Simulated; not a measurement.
**W, dhcp: geometry optimisation**

Method: DFT, r2SCAN, plane waves (500 eV) with PAW, scalar-relativistic. The PAW files were generated under PBE, with cores re-solved for the functional.

k-point mesh 13×13×4, Fermi-Dirac smearing 0.1 eV, no spin polarisation. Cell and atoms relax.

Starting structure:

```
W
1.0
     2.81941    0.00000    0.00000
    -1.40970    2.44168    0.00000
     0.00000    0.00000    9.20818
W
4
Direct
  0.00000 0.00000 0.00000
  0.00000 0.00000 0.50000
  0.33333 0.66667 0.25000
  0.66667 0.33333 0.75000
```

Problem. What cell does the relaxation end in?

Solution. P6_3/mmc with a = 2.765 Å, c = 9.831 Å (c/a = 3.556); 16.27 Å³ per atom against 15.85 at the start (2.7 %).

Problem. How much energy does the relaxation gain?

Solution. 64.3 meV per atom.

Path of the relaxation (the plane waves are chosen anew near the end, which can shift the energy a little):

```tsv
step	E − E(final) (meV/atom)	V (Å³/atom)	P (GPa)	max force (eV/Å)
0	64.30	15.847	6.40	0.000
1	30.17	16.705	-8.52	0.000
2	6.81	16.563	-5.47	0.000
3	0.75	16.215	1.17	0.000
4	0.40	16.268	-0.02	0.000
5	0.39	16.269	0.01	0.000
6	0.00	16.269	0.02	0.000
7	0.00	16.270	0.00	0.000
8	0.00	16.270	0.00	0.000
```

Timing: the r2SCAN relaxation behind this (4 atoms in its input) took 2.5 min of wall time on one thread of Intel Xeon Platinum 8259CL (Skylake/Cascade Lake). Command: `dft run input.yaml --threads 1 --pin off --max-ram 3584MiB --backend cpu --events-out ev --progress --plain --runs-dir out`. The host was shared with other jobs. The program was a development build.
